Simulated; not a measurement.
Level of theory: DFT PBE, scalar-relativistic, plane waves, PAW. All cells share a 420 eV cutoff and Γ-centred k meshes spaced at most about 0.3 Å⁻¹ (about 0.25 or finer for metals, 2π included). No spin polarisation.

Temperature and zero-point effects are left out.

Problem. Order these relaxed structures of Sc2Ga3N3 by energy, lowest first, with the energy over the lowest of them.
A.

```
CELL_PARAMETERS angstrom
3.31313 0.00000 0.00000
-1.65656 2.86925 0.00000
0.00000 0.00000 12.12043
ATOMIC_POSITIONS crystal
Sc 0.33333 0.66667 0.10830
Sc 0.66667 0.33333 0.89170
Ga 0.66667 0.33333 0.34488
Ga 0.33333 0.66667 0.65512
Ga 0.00000 0.00000 0.50000
N 0.66667 0.33333 0.19684
N 0.33333 0.66667 0.80316
N 0.00000 0.00000 0.00000
```

B.

```
CELL_PARAMETERS angstrom
3.10239 0.00000 0.00000
0.00000 3.10239 0.00000
0.00000 0.00000 11.79650
ATOMIC_POSITIONS crystal
Sc 0.50000 0.50000 0.81447
Sc 0.50000 0.50000 0.18553
Ga 0.00000 0.00000 0.00000
Ga 0.00000 0.00000 0.38216
Ga 0.00000 0.00000 0.61784
N 0.00000 0.00000 0.81549
N 0.00000 0.00000 0.18452
N 0.50000 0.50000 0.00000
```

Solution. A (0 meV/atom), B (42 meV/atom). Forms: A P-3m1; B P4/mmm. Counting N atoms around Ga and Sc (those within 1.25 times the shortest such distance or 1.15 times the sum of covalent radii, 1.27 where that leaves under three; the shortest distance is added where it exceeds 1.18 times the sum of covalent radii; a slash parts the counts of unlike sites): A has Sc 6, Ga 1/6 from 4.1 Å; B has Sc 5, Ga 1 from 2.3 Å/6. Both come from invented guesses.

Cells relaxed within their symmetry can be saddle points. Some candidate types were left out of the draw beforehand, so a known form may be missing.
